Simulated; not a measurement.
# Yb₂Sn₃, before and after

The guess for Yb₂Sn₃ was made by a generator: random cell by space group and Wyckoff sites (P4mm, No. 99). Lengths were set from tabulated atomic sizes, so they are only a guess.

POSCAR.start

```
Yb Sn
1.0
     4.62930    0.00000    0.00000
     0.00000    4.62930    0.00000
     0.00000    0.00000    7.07117
Yb Sn
2 3
Cartesian
  0.0000 0.0000 1.5637
  2.3147 2.3147 6.7139
  2.3147 0.0000 1.0399
  0.0000 2.3147 1.0399
  0.0000 0.0000 6.0287
```

All numbers below come from an electronic-structure code, DFT PBE, scalar-relativistic, plane waves, PAW. Cutoff 420 eV, Gaussian smearing, Γ-centred meshes. Cell and atoms relax first on a coarse mesh, the cell is then made exact in the group found at 0.06 to 0.08 Å, and last on a converged mesh; the steps can't lower the symmetry of their start. No spin polarisation.

POSCAR.end

```
Yb Sn
1.0
     4.47316    0.00000    0.00000
     0.00000    4.47316    0.00000
     0.00000    0.00000    7.96105
Yb Sn
2 3
Cartesian
  0.0000 0.0000 3.4709
  2.2366 2.2366 6.3484
  2.2366 0.0000 1.0279
  0.0000 2.2366 1.0279
  0.0000 0.0000 6.5732
```

The symmetry stays P4mm (No. 99). The volume per atom grows by 5.1 %, from 30.3 to 31.9 Å³. The shortest distance goes from 2.37 Å (Yb–Sn) to 3.10 Å (Yb–Sn). The ratio c/a of the conventional cell changes by a factor of 1.17. The end is written in a standard setting, so origin, axes and order of atoms can differ from the start's.

```
Volume per atom                          : 31.86 Å³
Density                                  : 7.32 g/cm³
Energy over the elements                 : −0.24 eV/atom
Gap on the 8×8×4 mesh of the 5-atom cell : 0 eV (a metal)
```

The zero of energy is the elements' standard structures at the same level; no fitted shifts are applied. The references include grey tin.

The last run used Gaussian smearing of 0.10 eV. The 4f shell of Yb is treated without a Hubbard U. Trial moments died out on the coarse mesh, so the last step has no spin; another magnetic start might hold. A structure relaxed within its symmetry needn't be a true minimum. Another cell of the same search, in P-1, lies 227 meV/atom lower, so this cell isn't the stable form at this level.

Wall time of the runs with 5 atoms in the input, where recorded: PBE single point, 22 s on one thread; PBE cell relaxation (3 runs), 62 s to 2.1 min each on 1 to 4 threads. They ran on Intel Xeon 6975P-C (Granite Rapids). Launch command of the longest: `dft run input.yaml --threads 1 --pin off --max-ram 2560MiB --backend cpu --events-out ev --progress --plain --runs-dir out`. The times give a sense of scale, and aren't a controlled comparison. The hosts were shared, so the times are rough. The program was a development build.
